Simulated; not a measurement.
A crystal relaxed with r2SCAN in a PAW code has space group Imm2 (No. 44) and a = 3.387 Å, b = 10.293 Å, c = 4.932 Å.

```tsv
atom	site	x	y	z
B	4d	0.5000	0.1720	0.5027
P	4d	0.0000	0.1861	0.2767
Xx	2a	0.0000	0.0000	0.0016
P	2b	0.5000	0.0000	0.6895
```

r2SCAN gives an indirect gap of 0.75 eV, from Γ to T; the least direct gap is 1.11 eV at X. HSE06 gives an indirect gap of 1.16 eV, from Γ to T; the least direct gap is 1.54 eV at X. PBE gives an indirect gap of 0.50 eV, from Γ to T; the least direct gap is 0.82 eV at X. Meshes: r2SCAN 10×10×10, HSE06 6×6×6, PBE 10×10×10.

Problem. Which element is Xx?
A. Tl
B. Al
C. In
D. Ga

Solution. B. Xx is Al: AlB2P3 as one 6-atom ordering (Imm2) on the zincblende lattice. B has 4 P at 1.99–2.03 Å; P has 3 B at 1.99–2.03 Å and 1 Al at 2.35 Å; Al has 4 P at 2.29–2.35 Å; P has 2 B at 2.00 Å and 2 Al at 2.29 Å.

The calculation is spin-unpolarised, and the structure need not be a phase that has been made.

Time and hardware: 6 timed runs behind this (inputs of 6 atoms) needed 12 s to 4 min of wall time each (median 42 s), on 4 threads of Intel Xeon at 2.7 GHz. The hosts were shared, so the times are rough. The program was a development build.
